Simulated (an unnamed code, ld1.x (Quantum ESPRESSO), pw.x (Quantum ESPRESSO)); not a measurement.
## Equation-of-state test of one ultrasoft potential (Cu (Z = 29))

- Element: Cu
- Generator: ld1.x (Quantum ESPRESSO) 7.5
- Type: ultrasoft
- Functional: PBE
- Relativity: scalar-relativistic
- Frozen core: [Ar]
- Valence charge: 11
- Reference configuration: 3d10 4s1 4p0
- Partial waves: 4s (bound): rcut 2.15, rcutus 2.55 bohr; 4s channel at 0.45 Ry: rcut 2.15, rcutus 2.55 bohr; 4p (bound, empty): rcut 1.80, rcutus 2.50 bohr; 4p channel at 1.4 Ry: rcut 1.80, rcutus 2.50 bohr; 3d (bound): rcut 1.20, rcutus 1.60 bohr; 3d channel at 0.25 Ry: rcut 1.20, rcutus 1.60 bohr
- Local potential: all-electron potential smoothed inside 1.55 bohr (lloc = -1)
- Core correction: a·sin(br)/r model core inside 1.20 bohr
- Augmentation charge: PSQ, inside the norm-conserving radii

Atomic tests: cutoffs needed: 45 Ry and 70 Ry (the cutoffs (Ry, on a coarse ladder) from which the occupation-weighted sum of valence levels, in a spherical-Bessel basis at the reference potential, stays within 10 and 1 mRy of its value at 400 Ry); ghost test: no extra level below or beside the all-electron valence levels (s, p, d, f tested) (spherical-Bessel basis up to 400 Ry, 20 bohr box); configuration tests: 2 of 7 tests not solved or not reliable.

Crystal test: bcc Cu in pw.x 7.5, no spin, 16³ k-points, Fermi–Dirac smearing 0.01 Ry, cutoffs 85/680 Ry. The lattice is a test structure that the element need not adopt, and mesh and smearing are coarse.

pw.x input:

```
&control
  calculation='scf', prefix='x', pseudo_dir='./', outdir='./tmp', tstress=.true., disk_io='none'
/
&system
  ibrav=0, nat=1, ntyp=1, ecutwfc=85, ecutrho=680, nbnd=13,
  occupations='smearing', smearing='fd', degauss=0.01
/
&electrons
  conv_thr=1e-09, mixing_beta=0.4, electron_maxstep=70
/
ATOMIC_SPECIES
Cu 1.0 Cu.UPF
CELL_PARAMETERS angstrom
  -1.44301036 1.44301036 1.44301036
  1.44301036 -1.44301036 1.44301036
  1.44301036 1.44301036 -1.44301036
ATOMIC_POSITIONS crystal
Cu 0.0000 0.0000 0.0000
K_POINTS automatic
16 16 16 0 0 0
```

```bash
pw.x < Cu.scf.in > Cu.scf.out
```

Q: How does the run end?

A: It converges; the pressure is -3.56 GPa against -0.10 GPa from all-electron LAPW. The largest radius (2.55 bohr) exceeds half the bond length (2.36 bohr), so the spheres overlap, which is one possible source of error among others. This is a poor potential for the solid. Atomic configuration tests: 2 of 7 tests not solved or not reliable. The log shows:

```
     charge density cutoff     =     680.0000  Ry
     scf convergence threshold =      1.0E-09
     Exchange-correlation= PBE
     number of k points=   145  Fermi-Dirac smearing, width (Ry)=  0.0100
     iteration #  1     ecut=    85.00 Ry     beta= 0.40
     total energy              =    -104.91753461 Ry
     estimated scf accuracy    <       0.35081891 Ry
     iteration #  2     ecut=    85.00 Ry     beta= 0.40
     total energy              =    -105.01388494 Ry
     estimated scf accuracy    <       0.21139458 Ry
     iteration #  3     ecut=    85.00 Ry     beta= 0.40
     total energy              =    -105.04357446 Ry
     estimated scf accuracy    <       0.00153508 Ry
     iteration #  4     ecut=    85.00 Ry     beta= 0.40
     total energy              =    -105.04367010 Ry
     estimated scf accuracy    <       0.00053370 Ry
     iteration #  5     ecut=    85.00 Ry     beta= 0.40
     total energy              =    -105.04377088 Ry
     estimated scf accuracy    <       0.00001908 Ry
     iteration #  6     ecut=    85.00 Ry     beta= 0.40
     total energy              =    -105.04377489 Ry
     estimated scf accuracy    <       0.00000109 Ry
     iteration #  7     ecut=    85.00 Ry     beta= 0.40
     total energy              =    -105.04377504 Ry
     estimated scf accuracy    <          3.6E-09 Ry
     iteration #  8     ecut=    85.00 Ry     beta= 0.40
     the Fermi energy is    12.3821 ev
!    total energy              =    -105.04377504 Ry
     estimated scf accuracy    <          2.0E-10 Ry
     smearing contrib. (-TS)   =      -0.00166469 Ry
     The total energy is F=E-TS. E is the sum of the following terms:
     one-electron contribution =     -32.35949860 Ry
     hartree contribution      =      31.20896928 Ry
     xc contribution           =     -23.15005116 Ry
     ewald contribution        =     -80.74152988 Ry
     convergence has been achieved in   8 iterations
          total   stress  (Ry/bohr**3)                   (kbar)     P=      -35.56
     Message from routine punch:
     Nothing written, as per user request (disk_io='none')
```

Time and hardware: one of the runs behind this took 2.1 s on one thread of Arm Neoverse N1. The machine was shared with other jobs.
